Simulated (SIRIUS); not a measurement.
**TaS: single point with PBE**

The system is TaS.

```
Ta S
1.0
     3.08729    0.00000    0.00000
     0.00000    3.08729    0.00000
     0.00000    0.00000    3.08729
Ta S
1 1
Direct
  0.00000 0.00000 0.00000
  0.50000 0.50000 0.50000
```

The cell was built by a generator and needn't be a form met in nature.

```
Program             : SIRIUS 7.12.0
Task                : single point
Functional          : PBE
Potentials or basis : all-electron FP-LAPW
Cutoff              : 170 eV
Basis               : apw+lo standard
k mesh              : 9 × 9 × 9
Occupations         : fermi-dirac, width 0.05 eV
Spin                : no spin polarisation
```

```json
{
 "Band gap on the k mesh": "none (metal or under the smearing width)",
 "All electrons inside the program's atomic spheres": "Ta 71.18; S 14.90 (radii S 2.26, Ta 2.6 bohr)"
}
```

Levels at points of the mesh, in eV from the Fermi level:
```
           k point  band 18  band 19  band 20  band 21  band 22  band 23  band 24  band 25
(0.00, 0.00, 0.00)    -3.93    -3.08    -3.08    -3.08     1.73     1.97     1.97     1.97
```

Run time: 67 s on 1 thread of Arm Neoverse V1 (shared host), peak memory 0.43 GiB.

The run has no spin-orbit coupling, so splittings on Ta are missing.
